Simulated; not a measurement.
**SnBr2: what a guessed cell relaxes into**

The task: take a trial cell of SnBr2 to zero force and stress.

Method: DFT PBE, scalar-relativistic, plane waves, PAW.

**1. The starting structure**

It takes space group I4/mmm (No. 139, tetragonal). Conventional cell: a = 5.233 Å, b = 5.233 Å, c = 8.713 Å, α = 90.00°, β = 90.00°, γ = 90.00°. Around Sn (site symmetry 4/mmm) lie 4 Br at 2.62 Å. Br (site symmetry mmm) has 2 Sn at 2.62 Å in its first shell of neighbours.

Coordinates:

```
CELL_PARAMETERS angstrom
-2.61670 2.61670 4.35665
2.61670 -2.61670 4.35665
2.61670 2.61670 -4.35665
ATOMIC_POSITIONS crystal
Sn 0.00000 0.00000 0.00000
Br 0.50000 0.00000 0.50000
Br 0.00000 0.50000 0.50000
```

Recipe of the guess: random cell by space group and Wyckoff sites (I4/mmm, No. 139). The dimensions are guesses.

**2. The guess as it stands, on a coarse mesh**

input.yaml reads:

```yaml
crystal:
  lattice:
    - [-2.61670253, 2.61670253, 4.35664613]
    - [2.61670253, -2.61670253, 4.35664613]
    - [2.61670253, 2.61670253, -4.35664613]
  atoms:
    - { symbol: Sn, position: [0.0, 0.0, 0.0] }
    - { symbol: Br, position: [0.5, 0.0, 0.5] }
    - { symbol: Br, position: [0.0, 0.5, 0.5] }
basis:
  ecutwfc: 420
kpoints:
  mp_grid: { grid: [6, 6, 6] }
hamiltonian:
  xc: pbe
scf:
  occupations: { method: gaussian, width: 0.1 }
  lower_state_search: "off"
output:
  forces: true
  stress: true
  eigenvalues: true
```

Started as:

```
dft run input.yaml --threads 1 --pin off --max-ram 2560MiB --backend cpu --events-out ev --progress --plain --runs-dir out
```

The session goes on with these runs: rough relaxation on the coarse mesh; relaxation on the finer mesh.

**Question.** What will these runs give? Wanted: conventional cell; volume; energy over the elements, grey Sn; gap on the mesh.

As calculated:

| quantity | value |
| --- | --- |
| symmetry at the end (tolerance 0.02 Å) | space group I4/mmm (No. 139) |
| conventional cell | a = 5.741 Å, b = 5.741 Å, c = 8.658 Å, α = 90.00°, β = 90.00°, γ = 90.00° |
| volume | 47.56 Å³/atom |
| energy over the elements, grey Sn | -0.53 eV/atom |
| gap on the mesh | 0.40 eV |

The space group I4/mmm (No. 139) is kept, and the volume per atom grows by 19.6 % from the first guess. It lies below the elements, which doesn't yet make it stable: competing phases were not computed in this session. No finished test with a distortion of lower symmetry is shown, so the end may be a saddle point.

Spin-orbit coupling is left out, though the cell holds Sn; it can move the gap.

Wall times with 3 atoms in the input, where recorded: PBE single point, 1.4 s; PBE cell relaxation (2 runs), 9.4 to 17 s each. They ran on one thread of AMD EPYC 9R45 (Zen 5). This isn't a like-for-like benchmark. The hosts were shared, so the times are rough. The program was a development build.
